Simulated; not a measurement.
An input:

```yaml
crystal:
  lattice:
    - [2.5515486911, 0.0, 0.0]
    - [0.0, 2.5515486911, 0.0]
    - [0.0, 0.0, 3.606473109]
  atoms:
    - { symbol: Co, position: [0.0, 0.0, 0.0], spin: -1.699 }
    - { symbol: Co, position: [0.5, 0.5, 0.5], spin: -1.699 }
hamiltonian:
  xc: revpbe
  pseudopotentials:
    kind: paw
    paw:
      Co: "pseudopotentials/Co.paw"
basis:
  ecutwfc: 420
  fft_grid_basis: typed
kpoints:
  mp_grid: { grid: [14, 14, 10], shift: [0, 0, 0] }
magnetization:
  spin_polarized: true
scf:
  occupations: { method: fermi_dirac, width: 0.05 }
  lower_state_search: "off"
output:
  stress: true
```

Output

```
Engine: dft, aarch64-unknown-linux-gnu
Pseudopotentials: kind: paw
Pseudopotential: Co, paw, valence charge 17, recommended cutoff 420 eV (normal) 
Functional definition: revPBE
  parameter kappa = 1.245
  parameter beta = 0.06672455060314922
  exchange = pbe_x(kappa = kappa, mu = beta*pi^2/3)
  correlation = pbe_c(beta = beta)
Crystal: 2 atoms, lattice volume = 23.480 Å³
Basis set: ecut = 420 eV, 481 PW (Γ)
Bands: 23, of which v1, the nominal top of the filled ones, is band 17 counted from 1 (16 counted from 0)
Symmetry: 32 space group operations
Space group: I4/mmm (ITA 139), of the structure as read, at distance tolerance 2.9e-5 Å
Magnetic group: BNS 139.531 (UNI 1191), of the structure as read, at distance tolerance 2.9e-5 Å
k-points: 216 of 1960
Non-local potential: Co, projectors of the file, l = 0: 3, l = 1: 2, l = 2: 3, l = 3: 1
PAW form: soft (Blöchl's): semilocal exchange-correlation on the pseudo side does not see the compensation charge
PAW frozen core: Co, regenerated for the run's functional, and the local potential with it (the file was generated under x = pbe(κ = 0.804, μ = 0.2195149727645171), c = pbe(β = 0.06672455060314922))
PAW one-centre angular grid: Co, 590 points (default); XC on 64 Gauss nodes
Initial density: superposition of atomic densities (chi_scale 0.1, normalization cell)
Starting moments: Σ|m| = 3.398 μB on 2 of 2 sites
Initial wavefunctions: pseudopotential atomic-orbital guess
Functional: x = revpbe(κ = 1.245, μ = 0.2195149727645171), c = pbe(β = 0.06672455060314922)
iter 1 solved again at ethr=2.43e-4 eV; its pass at ethr=3.10e-3 eV (dr2=8.26e-2 eV) is discarded
SCF iter   1: F=—  HF=-10259.014905 eV  |F-HF|=—  |Δ(HF+E_count)|=         —  Δρ=5.24e-2 (↑5.24e-2 ↓2.61e-2)  dr2=8.26e-2  dr2_m=3.27e-1  M=-3.291 μB ∫|m|=3.365 μB  β_m=1.00  ethr=2.43e-4  ⟨swp⟩=1.0  Hψ=50661  notcnv=0
SCF iter   2: F=—  HF=-10259.030560 eV  |F-HF|=—  |Δ(HF+E_count)|=   1.57e-2  Δρ=1.90e-2 (↑1.90e-2 ↓6.85e-3)  dr2=2.38e-2  dr2_m=3.19e-2  M=-3.304 μB ∫|m|=3.536 μB  β_m=1.00  ethr=2.43e-4  ⟨swp⟩=2.9  Hψ=19085  notcnv=0
SCF iter   3: F=—  HF=-10259.071957 eV  |F-HF|=—  |Δ(HF+E_count)|=   4.14e-2  Δρ=6.72e-3 (↑6.72e-3 ↓5.29e-3)  dr2=2.30e-3  dr2_m=6.54e-3  M=-3.333 μB ∫|m|=3.618 μB  β_m=1.00  ethr=7.00e-5  ⟨swp⟩=2.1  Hψ=17702  notcnv=0  defer=3
SCF iter   4: F=—  HF=-10259.125686 eV  |F-HF|=—  |Δ(HF+E_count)|=   5.37e-2  Δρ=4.35e-3 (↑2.55e-3 ↓4.35e-3)  dr2=4.87e-4  dr2_m=2.41e-3  M=-3.363 μB ∫|m|=3.668 μB  β_m=1.00  ethr=6.76e-6  ⟨swp⟩=2.0  Hψ=19511  notcnv=0  defer=3
SCF iter   5: F=—  HF=-10259.162592 eV  |F-HF|=—  |Δ(HF+E_count)|=   3.69e-2  Δρ=3.31e-3 (↑1.97e-3 ↓3.31e-3)  dr2=3.41e-4  dr2_m=1.38e-3  M=-3.387 μB ∫|m|=3.703 μB  β_m=1.00  ethr=1.43e-6  ⟨swp⟩=2.0  Hψ=17766  notcnv=0  defer=3
SCF iter   6: F=—  HF=-10259.184826 eV  |F-HF|=—  |Δ(HF+E_count)|=   2.22e-2  Δρ=2.65e-3 (↑1.71e-3 ↓2.65e-3)  dr2=2.69e-4  dr2_m=8.27e-4  M=-3.405 μB ∫|m|=3.730 μB  β_m=1.00  ethr=1.00e-6  ⟨swp⟩=2.0  Hψ=17334  notcnv=0  defer=3
SCF iter   7: F=—  HF=-10259.198118 eV  |F-HF|=—  |Δ(HF+E_count)|=   1.33e-2  Δρ=2.19e-3 (↑1.79e-3 ↓2.19e-3)  dr2=2.58e-4  dr2_m=5.04e-4  M=-3.420 μB ∫|m|=3.750 μB  β_m=0.30  ethr=7.91e-7  ⟨swp⟩=2.0  Hψ=17174  notcnv=0  defer=4
Mixer restart at iter 7: flushing history
spin-set hold released at iteration 7 (site moments contracting): the magnetisation degrees of freedom join the quasi-Newton model from the next iteration; the mixer history was flushed
SCF iter   8: F=—  HF=-10259.207375 eV  |F-HF|=—  |Δ(HF+E_count)|=   9.26e-3  Δρ=2.48e-3 (↑2.19e-3 ↓2.48e-3)  dr2=1.76e-4  dr2_m=9.25e-4  M=-3.430 μB ∫|m|=3.764 μB  β_m=0.61  ethr=7.59e-7  ⟨swp⟩=2.1  Hψ=16669  notcnv=0  defer=4
SCF iter   9: F=—  HF=-10259.218182 eV  |F-HF|=—  |Δ(HF+E_count)|=   1.08e-2  Δρ=2.17e-3 (↑2.17e-3 ↓1.26e-3)  dr2=1.02e-4  dr2_m=6.21e-4  M=-3.463 μB ∫|m|=3.812 μB  β_m=0.82  ethr=5.17e-7  ⟨swp⟩=2.0  Hψ=18862  notcnv=0  defer=5
SCF iter  10: F=—  HF=-10259.218860 eV  |F-HF|=—  |Δ(HF+E_count)|=   6.77e-4  Δρ=2.14e-3 (↑2.04e-3 ↓2.14e-3)  dr2=2.19e-3  dr2_m=4.06e-6  M=-3.465 μB ∫|m|=3.818 μB  β_m=0.54  ethr=3.01e-7  ⟨swp⟩=2.1  Hψ=18770  notcnv=0  defer=5  recentre
SCF iter  11: F=—  HF=-10259.218381 eV  |F-HF|=—  |Δ(HF+E_count)|=   4.79e-4  Δρ=2.28e-4 (↑2.28e-4 ↓9.71e-5)  dr2=1.04e-6  dr2_m=5.13e-6  M=-3.468 μB ∫|m|=3.821 μB  β_m=0.77  ethr=3.01e-7  ⟨swp⟩=2.0  Hψ=18370  notcnv=0  defer=5
SCF iter  12: F=—  HF=-10259.218392 eV  |F-HF|=—  |Δ(HF+E_count)|=   1.07e-5  Δρ=9.02e-5 (↑9.02e-5 ↓2.31e-5)  dr2=2.64e-7  dr2_m=5.93e-7  M=-3.468 μB ∫|m|=3.821 μB  β_m=0.88  ethr=3.05e-9  ⟨swp⟩=2.0  Hψ=17489  notcnv=0  defer=5
iter 13 met the thresholds in force, and the SCF goes on: an eigenvalue changes by 0.81 meV, over its tolerance of 0.50 meV (output.eigenvalues, Limitations)
SCF iter  13: F=-10259.218394 eV  HF=-10259.218394 eV  |F-HF|=2.00e-9  |Δ(HF+E_count)|=   1.92e-6  Δρ=1.73e-5 (↑1.73e-5 ↓1.28e-5)  dr2=4.41e-8  dr2_m=2.08e-8  M=-3.468 μB ∫|m|=3.821 μB  β_m=0.94  ethr=2.94e-10  ⟨swp⟩=4.2  Hψ=33048  notcnv=0
SCF iter  14: F=-10259.218394 eV  HF=-10259.218394 eV  |F-HF|=3.97e-9  |Δ(HF+E_count)|=   5.98e-8  Δρ=8.02e-6 (↑8.02e-6 ↓1.86e-6)  dr2=5.31e-9  dr2_m=2.44e-9  M=-3.468 μB ∫|m|=3.821 μB  ethr=1.30e-10  ⟨swp⟩=1.9  Hψ=30998  notcnv=0
SCF 1 converged in 14 iterations: F = -10259.218394 eV  dr2 = 5.31e-9
SCF converged after 14 iterations
an eigenvalue changed by more than its tolerance at an iteration that met the thresholds in force, so the SCF went on 1 time: the last check found none over its tolerance
Magnetization: -3.4685 μB (15.2658 up, 18.7342 down)
Absolute magnetization: 3.8221 μB (∫|ρ↑−ρ↓|, with the PAW one-centre terms)
Spin contamination: 0.0670 ħ² per cell (⟨S²⟩ above its minimum at these occupations)
Per-site moments (μB) at R_I (Å): [(-1.8141308191462329, 1.0522277846869534), (-1.8141308191462326, 1.0522277846869534)]
Free energy (F): -10259.218394 eV
Harris-Foulkes:  -10259.218394 eV  (|F-HF|=3.97e-9)
Internal energy: -10259.198883 eV  (E = F + TS)
E sigma→0 (E₀):  -10259.208638 eV
Entropy (-TS):   -0.019511 eV (-9.755 meV/atom)
Fermi energy:    17.241915 eV
--- Per-component energies (eV) ---
  E_band       = -540.726984
  E_kinetic    = 902.185996
  E_local      = -5887.140090  (includes V_loc(G=0)·N_el)
  E_nonlocal   = 908.164479
  E_hartree    = 2459.965849
  E_xc         = -316.581276
  E_vxc        = -407.910967  (∫ρ·V_xc dr)
  E_paw        = -3037.188304  (= ΣΔE_a)
  E_vpaw       = -975.954677  (= ΣTr[D̂ρ^β])
  E_aug_tail   = 0.000179  (compensation charges beyond the density's cutoff)
  E_ewald      = -5288.539808
  E_core_change = -0.065908  (= ΣΔE_core)
  E_smearing   = -0.019511  (= −TS)
  E_closure    = 0.000000  (closes the sum)
  Σ components = -10259.218394   (vs F -10259.218394, Δ=0.00e0)
--- Stress (GPa, compression-positive) ---
       -8.703386      -0.000000       0.000000
        0.000000      -8.703386       0.000000
        0.000000       0.000000      -8.902900
  P = ⅓ Tr σ = -8.7699 GPa (-87.699 kbar)
```

Launched by

```sh
dft run input.yaml --threads 2 --pin off --max-ram 5120MiB --backend cpu --events-out ev --progress --plain --runs-dir out
```

On 2 threads of Arm Neoverse V2 (shared host) this took about 10 s of wall time and 20 s of CPU time.
